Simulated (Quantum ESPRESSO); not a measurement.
Crystal: CoP.

```
Co P
1.0
     0.00000    2.31079    2.31079
     2.31079    0.00000    2.31079
     2.31079    2.31079    0.00000
Co P
1 1
Direct
  0.50000 0.50000 0.50000
  0.00000 0.00000 0.00000
```

The cell was built by a generator and needn't be a form met in nature.

Base run:

* Program: Quantum ESPRESSO 7.5
* Functional: PBEsol
* Potentials or basis: SSSP 1.3 efficiency PBE
* Cutoff: 748 eV
* Density cutoff: 5987 eV
* k mesh: 10 × 10 × 10
* Occupations: fermi-dirac, width 0.05 eV
* Spin: collinear spin, ferromagnetic start
* Starting moments: [2.0, 0.0] μB
* Hubbard terms: Co d U = 4 eV

Its results: band gap on the k mesh none (metal or under the smearing width); pressure -2.9 GPa; net moment 0.31 μB per cell; site moments Co +0.40; P -0.06 μB.

The run is repeated on the same cell with these changes: hubbard terms from Co d U = 4 eV to Co d U = 5 eV. What comes out?

Band gap on the k mesh none (metal or under the smearing width); pressure 4.5 GPa; net moment 0.60 μB per cell; site moments Co +0.89; P -0.19 μB.

Caveats: the potentials were made for another functional, which shifts forces and pressure; the U is typed as a test and isn't derived for this compound; a cell with one magnetic atom can't hold antiferromagnetic order, which such compounds often take (some runs).

Of two timed runs behind this (PBEsol+U single point; inputs of 2 atoms), the shorter took 87 s of wall time and the longer 93 s, on one thread of Arm Neoverse V2. The hosts were shared with other jobs, which can slow a run.
